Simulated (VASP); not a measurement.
# CaO in VASP: work function with PBE

Aim: the work function of CaO with PBE.

All numbers are computed with VASP 6.6.1; they aren't measurements. Logs are shortened: lines on timing, memory, paths and dates and some standing lists are left out, and cuts for length are marked.

### 1 The slab as given

The cell holds a slab with vacuum, 8 atoms: a = 3.420 Å, b = 3.420 Å, c = 21.256 Å, α = 90.00°, β = 90.00°, γ = 90.00°.

The cell was built by a generator and needn't be a form met in nature.

### 2 Work function, PBE

File INCAR:

```
SYSTEM = CaO
  ALGO = Normal
  DIPOL = 0.5 0.5 0.500
  EDIFF = 1E-7
  ENCUT = 700
  GGA = PE
  IDIPOL = 3
  ISIF = 2
  ISMEAR = 0
  KPAR = 2
  LASPH = .True.
  LCHARG = .True.
  LDIPOL = .True.
  LREAL = .False.
  LVACPOTAV = .True.
  LVHAR = .True.
  LWAVE = .False.
  NELM = 80
  PREC = Accurate
  SIGMA = 0.03
```

File KPOINTS:

```
k-points
0
Gamma
  8 8 1
  0 0 0
```

File POSCAR:

```
CaO                                     
1.0
    3.4204027700      0.0000000000      0.0000000000
    0.0000000000      3.4204027700      0.0000000000
    0.0000000000      0.0000000000     21.2557700000
  Ca              O             
     4     4
Direct
     0.0000000000000000    0.0000000000000000    0.3307453103139380
     0.5000000000000000    0.5000000000000000    0.4429374017157738
     0.0000000000000000    0.0000000000000000    0.5570625982842261
     0.5000000000000000    0.5000000000000000    0.6692546896860621
     0.5000000000000000    0.5000000000000000    0.3316037787589500
     0.0000000000000000    0.0000000000000000    0.4423754856799617
     0.5000000000000000    0.5000000000000000    0.5576245143200382
     0.0000000000000000    0.0000000000000000    0.6683962212410501
```

Potentials or basis: VASP PAW PBE potentials, release 64 (Ca_sv, O).

Launch:

```
$ cat potpaw_PBE.64/Ca_sv/POTCAR potpaw_PBE.64/O/POTCAR > POTCAR
$ mpirun -np 2 vasp_std > vasp.out
```

OUTCAR:

```text
SYSTEM = CaO
   EDIFF = 1E-7
   ENCUT = 700
   GGA = PE
   ISIF = 2
   ISMEAR = 0
   LASPH = .True.
   LREAL = .False.
   NELM = 80
   PREC = Accurate

 ion  position               nearest neighbor table
   1  0.000  0.000  0.331-   6 2.37   5 2.42   5 2.42   5 2.42   5 2.42
   2  0.500  0.500  0.443-   5 2.37   6 2.42   6 2.42   6 2.42   6 2.42   7 2.44
   3  0.000  0.000  0.557-   8 2.37   7 2.42   7 2.42   7 2.42   7 2.42   6 2.44
   4  0.500  0.500  0.669-   7 2.37   8 2.42   8 2.42   8 2.42   8 2.42
   5  0.500  0.500  0.332-   2 2.37   1 2.42   1 2.42   1 2.42   1 2.42
   6  0.000  0.000  0.442-   1 2.37   2 2.42   2 2.42   2 2.42   2 2.42   3 2.44
   7  0.500  0.500  0.558-   4 2.37   3 2.42   3 2.42   3 2.42   3 2.42   2 2.44
   8  0.000  0.000  0.668-   3 2.37   4 2.42   4 2.42   4 2.42   4 2.42

  LATTYP: Found a simple tetragonal cell.
 ALAT       =     3.4204027700
 C/A-ratio  =     6.2144055625

  Lattice vectors:

 A1 = (   3.4204027700,   0.0000000000,   0.0000000000)
 A2 = (   0.0000000000,   3.4204027700,   0.0000000000)
 A3 = (   0.0000000000,   0.0000000000,  21.2557700000)

Analysis of symmetry for initial positions (statically):
=====================================================================
 Subroutine PRICEL returns:
 Original cell was already a primitive cell.

 Routine SETGRP: Setting up the symmetry group for a
 simple tetragonal supercell.

 Subroutine GETGRP returns: Found 16 space group operations
 (whereof  8 operations were pure point group operations)
 out of a pool of 16 trial point group operations.

The static configuration has the point symmetry C_4v.
 The point group associated with its full space group is D_4h.

Analysis of symmetry for dynamics (positions and initial velocities):
=====================================================================
 Subroutine PRICEL returns:
 Original cell was already a primitive cell.

 Routine SETGRP: Setting up the symmetry group for a
 simple tetragonal supercell.

 Subroutine GETGRP returns: Found 16 space group operations
 (whereof  8 operations were pure point group operations)
 out of a pool of 16 trial point group operations.

The dynamic configuration has the point symmetry C_4v.
 The point group associated with its full space group is D_4h.

 Subroutine INISYM returns: Found 16 space group operations
 (whereof  8 operations are pure point group operations),
 and found     1 'primitive' translations

----------------------------------------------------------------------------------------

                                     Primitive cell

  volume of cell :     248.6746

  direct lattice vectors                    reciprocal lattice vectors
     3.420402770  0.000000000  0.000000000     0.292363229  0.000000000  0.000000000
     0.000000000  3.420402770  0.000000000     0.000000000  0.292363229  0.000000000
     0.000000000  0.000000000 21.255770000     0.000000000  0.000000000  0.047046049

  length of vectors
     3.420402770  3.420402770 21.255770000     0.292363229  0.292363229  0.047046049

  position of ions in fractional coordinates (direct lattice)
     0.000000000  0.000000000  0.330745310
     0.500000000  0.500000000  0.442937402
     0.000000000  0.000000000  0.557062598
     0.500000000  0.500000000  0.669254690
     0.500000000  0.500000000  0.331603779
     0.000000000  0.000000000  0.442375486
     0.500000000  0.500000000  0.557624514
     0.000000000  0.000000000  0.668396221

  ion indices of the primitive-cell ions
   primitive index   ion index
                 1           1
                 2           2
                 3           3
                 4           4
                 5           5
                 6           6
                 7           7
                 8           8

----------------------------------------------------------------------------------------

 KPOINTS: k-points

Automatic generation of k-mesh.
 Grid dimensions read from file:
 generate k-points for:    8    8    1

 Generating k-lattice:

  Cartesian coordinates                     Fractional coordinates (reciprocal lattice)
     0.036545404  0.000000000  0.000000000     0.125000000  0.000000000  0.000000000
     0.000000000  0.036545404  0.000000000     0.000000000  0.125000000  0.000000000
     0.000000000  0.000000000  0.047046049     0.000000000  0.000000000  1.000000000

  Length of vectors
     0.036545404  0.036545404  0.047046049

  Shift w.r.t. Gamma in fractional coordinates (k-lattice)
     0.000000000  0.000000000  0.000000000

 Subroutine IBZKPT returns following result:
 ===========================================

 Found     15 irreducible k-points:

 Following reciprocal coordinates:
            Coordinates               Weight
  0.000000  0.000000  0.000000      1.000000
  0.125000  0.000000  0.000000      4.000000
  0.250000  0.000000  0.000000      4.000000
  0.375000  0.000000  0.000000      4.000000
  0.500000  0.000000  0.000000      2.000000
  0.125000  0.125000  0.000000      4.000000
  0.250000  0.125000  0.000000      8.000000
  0.375000  0.125000  0.000000      8.000000
  0.500000  0.125000  0.000000      4.000000
  0.250000  0.250000  0.000000      4.000000
  0.375000  0.250000  0.000000      8.000000
  0.500000  0.250000  0.000000      4.000000
  0.375000  0.375000  0.000000      4.000000
  0.500000  0.375000  0.000000      4.000000
  0.500000  0.500000  0.000000      1.000000
   k-points           NKPTS =     15   k-points in BZ     NKDIM =     15   number of bands    NBANDS=     38
   number of dos      NEDOS =    301   number of ions     NIONS =      8
   total plane-waves  NPLWV = 172800
   dimension x,y,z NGX =    30 NGY =   30 NGZ =  192
   dimension x,y,z NGXF=    60 NGYF=   60 NGZF=  384
   ions per type =               4   4
   NGX,Y,Z   is equivalent  to a cutoff of  14.58, 14.58, 15.02 a.u.
   NGXF,Y,Z  is equivalent  to a cutoff of  29.16, 29.16, 30.03 a.u.
 SYSTEM =  CaO
   PREC   = accura    normal or accurate (medium, high low for compatibility)
   ISTART =      0    job   : 0-new  1-cont  2-samecut
   ICHARG =      2    charge: 1-file 2-atom 10-const
   ISPIN  =      1    spin polarized calculation?
   LNONCOLLINEAR =      F non collinear calculations
   LSORBIT =      F    spin-orbit coupling
   LASPH  =      T    aspherical Exc in radial PAW
   ENCUT  =  700.0 eV  51.45 Ry    7.17 a.u.   7.38  7.38 45.85*2*pi/ulx,y,z
   NELM   =     80;   NELMIN=  2; NELMDL= -5     # of ELM steps
   EDIFF  = 0.1E-06   stopping-criterion for ELM
   LREAL  =      F    real-space projection
   EDIFFG = 0.1E-05   stopping-criterion for IOM
   NSW    =      0    number of steps for IOM
   IBRION =     -1    ionic relax: 0-MD 1-quasi-New 2-CG
   NFREE  =      0    steps in history (QN), initial steepest desc. (CG)
   ISIF   =      2    stress and relaxation
   ISYM   =      2    0-nonsym 1-usesym 2-fastsym
   POTIM  = 0.5000    time-step for ionic-motion
   TEBEG  =    0.0;   TEEND  =   0.0 temperature during run
   PSTRESS=    0.0 pullay stress
   NELECT =      64.0000    total number of electrons
   NUPDOWN=      -1.0000    fix difference up-down
   EMIN   =  10.00;   EMAX   =-10.00  energy-range for DOS
   EFERMI =   0.00;   METHOD = LEGACY
   ISMEAR =     0;   SIGMA  =   0.03  broadening in eV -4-tet -1-fermi 0-gaus
   EFERMI_NEDOS =   21; number of points for ismear=-14 and -15
   IALGO  =     38    algorithm
   IMIX   =      4    mixing-type and parameters
     AMIX     =   0.40;   BMIX     =  1.00
     AMIX_MAG =   1.60;   BMIX_MAG =  1.00
  volume/ion in A,a.u.               =      31.08       209.77
  Fermi-wavevector in a.u.,A,eV,Ry     =   1.041336  1.967840 14.753905  1.084381
  Thomas-Fermi vector in A             =   2.175953
   LORBIT       =      0    0 simple, 1 ext, 2 COOP (PROOUT), +10 PAW based schemes
   GGA     = PE    functional components
   LHFCALC =     F    Hartree Fock is set to
   AEXX    =    0.0000 exact exchange contribution
   IVDW    =     0    specifies the selected vdW correction
   LEPSILON=     F    determine dielectric tensor
   LRPA    =     F    only Hartree local field effects (RPA)
 non-spin polarized calculation
 Gauss-broadening in eV      SIGMA  =   0.03
  energy-cutoff  :      700.00
  volume of cell :      248.67
 maximum number of plane-waves:     10579
 NGX is ok and might be reduce to    30
   NGX = 15   NGY = 15   NGZ = 91

 dipolmoment           0.000000      0.000000     -0.000000 electrons x Angstroem

 number of electron      63.9999991 magnetization

 dipolmoment           0.000000      0.000000      0.000000 electrons x Angstroem

 Free energy of the ion-electron system (eV)
  ---------------------------------------------------
  ext. energy  EPLUGINS =         0.00000000
  ---------------------------------------------------
  free energy    TOTEN  =       -50.30909179 eV

  energy without entropy =      -50.30909179  energy(sigma->0) =      -50.30909179

 E-fermi :  -0.9432     XC(G=0):  -5.3754

 val. band max:       -1.1231779214   @ k =   0.0000   0.0000   0.0000
 cond. band min:       1.7458917280   @ k =   0.0000   0.0000   0.0000
 fundamental gap:      2.8690696494
 Fermi energy:        -0.9432308951

 k-point     1 :       0.0000    0.0000    0.0000
  band No.  band energies     occupation
      1     -39.2955      2.00000
      2     -39.2952      2.00000
      3     -38.8679      2.00000
      4     -38.8078      2.00000
      5     -20.6041      2.00000
      6     -20.5793      2.00000
[... 30 lines left out ...]
     37       3.1778      0.00000
     38       3.8668      0.00000

 k-point     2 :       0.1250    0.0000    0.0000
  band No.  band energies     occupation
      1     -39.2907      2.00000
      2     -39.2904      2.00000
      3     -38.8612      2.00000
      4     -38.8056      2.00000
      5     -20.6157      2.00000
      6     -20.5783      2.00000
[... 525 lines left out ...]
 k-point    15 :       0.5000    0.5000    0.0000
  band No.  band energies     occupation
      1     -39.2346      2.00000
      2     -39.2346      2.00000
      3     -38.7784      2.00000
      4     -38.7784      2.00000
      5     -20.4861      2.00000
      6     -20.4861      2.00000
[... 30 lines left out ...]
     37       5.3118      0.00000
     38       5.3118      0.00000

------------------------ aborting loop because EDIFF is reached ----------------------------------------

  FORCE on cell =-STRESS in cart. coord.  units (eV):
  Direction    XX          YY          ZZ          XY          YZ          ZX
  --------------------------------------------------------------------------------------
  -------------------------------------------------------------------------------------
  Total       -2.8299563     -2.8299563     -0.2018166      0.0000000      0.0000000     -0.0000000
  in kB      -18.2330352    -18.2330352     -1.3002777      0.0000000      0.0000000     -0.0000000
  external PRESSURE =     -12.5887827 kB  Pullay stress =       0.0000000 kB

 VOLUME and BASIS-vectors are now :
 -----------------------------------------------------------------------------
  energy-cutoff  :      700.00
  volume of cell :      248.67
      direct lattice vectors                 reciprocal lattice vectors
     3.420402770  0.000000000  0.000000000     0.292363229  0.000000000  0.000000000
     0.000000000  3.420402770  0.000000000     0.000000000  0.292363229  0.000000000
     0.000000000  0.000000000 21.255770000     0.000000000  0.000000000  0.047046049

 POSITION                                       TOTAL-FORCE (eV/Angst)
 -----------------------------------------------------------------------------------
      0.00000      0.00000      7.03025        -0.000000      0.000000      0.004964
      1.71020      1.71020      9.41498        -0.000000      0.000000     -0.001561
      0.00000      0.00000     11.84079        -0.000000      0.000000      0.001561
      1.71020      1.71020     14.22552         0.000000     -0.000000     -0.004964
      1.71020      1.71020      7.04849         0.000000      0.000000      0.001853
      0.00000      0.00000      9.40303        -0.000000      0.000000     -0.006834
      1.71020      1.71020     11.85274        -0.000000     -0.000000      0.006834
      0.00000      0.00000     14.20728        -0.000000     -0.000000     -0.001853
 -----------------------------------------------------------------------------------
    total drift:                                0.000000      0.000000      0.000000

  FREE ENERGIE OF THE ION-ELECTRON SYSTEM (eV)
  ---------------------------------------------------
  free  energy   TOTEN  =       -50.3090917936 eV

  energy  without entropy=      -50.3090917936  energy(sigma->0) =      -50.30909179

 vacuum level on the upper side and lower side of the slab         2.915         2.915
```

Run time: 6.3 min. Hardware: 2 MPI ranks of AMD EPYC 7R43 (Zen 3), shared host; peak memory 0.49 GiB.

Results:

```
Free energy                            : -50.3091 eV
Largest force                          : 0.007 eV/Å
Band gap on the k mesh                 : 2.87 eV, direct
Ionisation potential of the upper face : 4.04 eV
```

Forces in eV/Å, atoms in the order of the input:
```
Ca   0.000  0.000  0.005
Ca   0.000  0.000 -0.002
Ca   0.000  0.000  0.002
Ca   0.000  0.000 -0.005
O    0.000  0.000  0.002
O    0.000  0.000 -0.007
O    0.000  0.000  0.007
O    0.000  0.000 -0.002
```

Levels at points of the mesh, in eV from the valence-band top:
```tsv
k point	band 29	band 30	band 31	band 32	band 33	band 34	band 35	band 36
(0.00, 0.00, 0.00)	-0.05	-0.05	0.00	0.00	2.87	3.06	3.69	4.19
(0.50, 0.00, 0.00)	-0.97	-0.97	-0.78	-0.78	5.30	5.30	5.88	5.88
(0.50, 0.50, 0.00)	-0.51	-0.51	-0.33	-0.33	3.95	3.95	5.00	5.00
```
